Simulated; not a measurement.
# Structure optimisation: cobalt, simple cubic

Method: DFT, PBE, plane waves (420 eV) with PAW, scalar-relativistic.

k-point mesh 12×12×12, Fermi-Dirac smearing 0.05 eV, starting moments 1.70, -1.70 μB. Cell and atoms relax.

Starting structure:

```yaml
crystal:
  lattice:
    - [0.0, 2.286848805, 2.286848805]
    - [2.286848805, 0.0, 2.286848805]
    - [2.286848805, 2.286848805, 0.0]
  atoms:
    - { symbol: Co, position: [0.0, 0.0, 0.0], spin: 1.7 }
    - { symbol: Co, position: [0.5, 0.5, 0.5], spin: -1.7 }
hamiltonian:
  xc: pbe
  pseudopotentials:
    kind: paw
    paw:
      Co: "pseudopotentials/Co.paw"
basis:
  ecutwfc: 420
  fft_grid_basis: typed
kpoints:
  mp_grid: { grid: [12, 12, 12], shift: [0, 0, 0] }
magnetization:
  spin_polarized: true
scf:
  occupations: { method: fermi_dirac, width: 0.05 }
relax:
  max_steps: 60
  f_tol: 0.01
  cell: {}
```

The pressure at the start is -1.1 GPa. By how much does the volume change?

From 11.96 to 11.89 Å³ per atom, -0.6 %. The final cell has a = 2.282 Å.

How much energy does the relaxation gain?

0.3 meV per atom.

Path of the relaxation (the plane waves are chosen anew near the end, which can shift the energy a little):

```tsv
step	E − E(final) (meV/atom)	V (Å³/atom)	P (GPa)	max force (eV/Å)
0	0.26	11.959	-1.13	0.000
1	0.03	11.921	-0.54	0.000
2	-0.06	11.885	0.01	0.000
3	0.00	11.885	0.00	0.000
```

Which magnetic state does it end in?

non-magnetic.

Time and hardware: the PBE relaxation behind this (2 atoms in its input) took 24 s of wall time on one thread (processor not recorded). The program was a development build.
